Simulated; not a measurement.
**Relaxing TiCl$_{2}$ in the fluorite type**

First guess:

```
CELL_PARAMETERS angstrom
0.00000 2.71145 2.71145
2.71145 0.00000 2.71145
2.71145 2.71145 0.00000
ATOMIC_POSITIONS crystal
Ti 0.00000 0.00000 0.00000
Cl 0.25000 0.25000 0.25000
Cl 0.75000 0.75000 0.75000
```

Computed with an electronic-structure code, DFT, PBE, PAW with the program's default frozen-core files, scalar-relativistic.

Cell and atoms relax within the symmetry of the start on a 12×12×12 k mesh with 0.08 eV Fermi–Dirac smearing.

The start is built from a prototype, known or not as a phase of this compound; the cutoff is 420 eV.

Question: What is the pressure of the first guess?

Answer: 57.2 GPa.

Question: What does it relax to?

Answer: a = 6.174 Å, b = 6.174 Å, c = 6.174 Å, α = 90.00°, β = 90.00°, γ = 90.00° (conventional cell), 19.61 Å³ per atom:
Space group Fm-3m (No. 225). a = 6.174 Å, b = 6.174 Å, c = 6.174 Å, α = 90.00°, β = 90.00°, γ = 90.00°
```json
{"atom": "Ti", "site": "4a", "symmetry": "m-3m", "x": "0.0000", "y": "0.0000", "z": "0.0000"}
{"atom": "Cl", "site": "8c", "symmetry": "-43m", "x": "0.2500", "y": "0.7500", "z": "0.7500"}
```

Question: How much energy does the relaxation release?

Answer: 785 meV/atom.

Cost: the run behind this (3 atoms in its input) took 29 s of wall time on one thread (processor not recorded). The program was a development build.
